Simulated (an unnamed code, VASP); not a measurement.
**CsBr in VASP and in the unnamed code**

Contents of POSCAR:

```
CsBr
1.0
    0.0000000000      4.0917654322      4.2992179396
    4.0917654322      0.0000000000      4.2992179396
    4.0917654322      4.0917654322      0.0000000000
Cs Br
1 1
Direct
    0.0000000000      0.0000000000      0.0000000000
    0.2500000000      0.2500000000      0.2500000000
```

The input INCAR.step1:

```
SYSTEM = CsBr
PREC = Accurate
ENCUT = 520
ISMEAR = 0
SIGMA = 0.01
LREAL = .FALSE.
LASPH = .TRUE.
NELM = 60
NBANDS = 15
GGA = PE
ALGO = Normal
EDIFF = 1E-4
LWAVE = .TRUE.
LCHARG = .FALSE.
```

File INCAR.step2:

```
SYSTEM = CsBr
PREC = Accurate
ENCUT = 520
EDIFF = 1E-7
ISMEAR = 0
SIGMA = 0.01
LREAL = .FALSE.
LASPH = .TRUE.
NELM = 60
ALGO = Normal
ISIF = 2
LWAVE = .FALSE.
LCHARG = .TRUE.
METAGGA = R2SCAN
LMIXTAU = .TRUE.
LELF = .TRUE.
LVHAR = .TRUE.
NBANDS = 15
ISTART = 1
```

Contents of KPOINTS:

```
Automatic mesh
0
G
  6 6 6
  0 0 0
```

Input for the unnamed code:

```yaml
crystal:
  lattice:
    - [0.0, 4.0917654322, 4.2992179396]
    - [4.0917654322, 0.0, 4.2992179396]
    - [4.0917654322, 4.0917654322, 0.0]
  atoms:
    - { symbol: Cs, position: [0.0, 0.0, 0.0] }
    - { symbol: Br, position: [0.25, 0.25, 0.25] }
kpoints:
  mp_grid: { grid: [6, 6, 6] }
  band_path:
    path:
      - [0.0, 0.0, 0.0]
      - [-0.5, -0.5, 0.0]
      - [-0.375, -0.375, 0.25]
      - [-0.375, 0.0, 0.375]
      - [0.0, 0.0, 0.5]
      - [-0.5, -0.25, 0.25]
      - [0.375, -0.5, -0.125]
    npoints: 1
hamiltonian:
  xc: r2scan
scf:
  occupations: { method: fixed }
  n_extra_bands: 4
output:
  forces: true
  stress: true
  eigenvalues: true
```

Change from the starting cell: uniaxial_z strain +5.1%.

Alike in both runs: task single point; functional r2SCAN; k mesh 6 × 6 × 6; no spin polarisation.

|  | VASP | unnamed code |
| --- | --- | --- |
| version | VASP 6.6.1 | unnamed code |
| potentials or method | VASP PAW PBE potentials, release 64 (Cs_sv, Br) | plane waves, PAW |
| plane-wave cutoff (eV) | 520 | 500 |
| occupations | gaussian, width 0.01 eV | fixed |
| valence electrons in the cell | 16 | 16 |

```csv
,VASP,unnamed code,unnamed code less VASP
gap on the k mesh at the Fermi level (eV),4.50,4.50,+0.005
pressure (GPa),-0.4,-0.4,-0.01
```

Caveats: the PAW data sets were made with another functional, which shifts forces and pressure a little (VASP); spin-orbit coupling is left out, which moves the levels of the heavy elements. A k mesh can miss the band edges.

Time and hardware:

- unnamed code: 9.5 s of wall time on 4 threads (processor not recorded), started by `dft run input.yaml --threads 4 --pin off --max-ram 3686MiB --backend cpu --events-out ev --progress --plain --runs-dir out`.

Each run was timed once on a host shared with other jobs, which can slow it. A run may also have computed things that aren't shown. The unnamed code was a development build. These times show the scale of the cost.
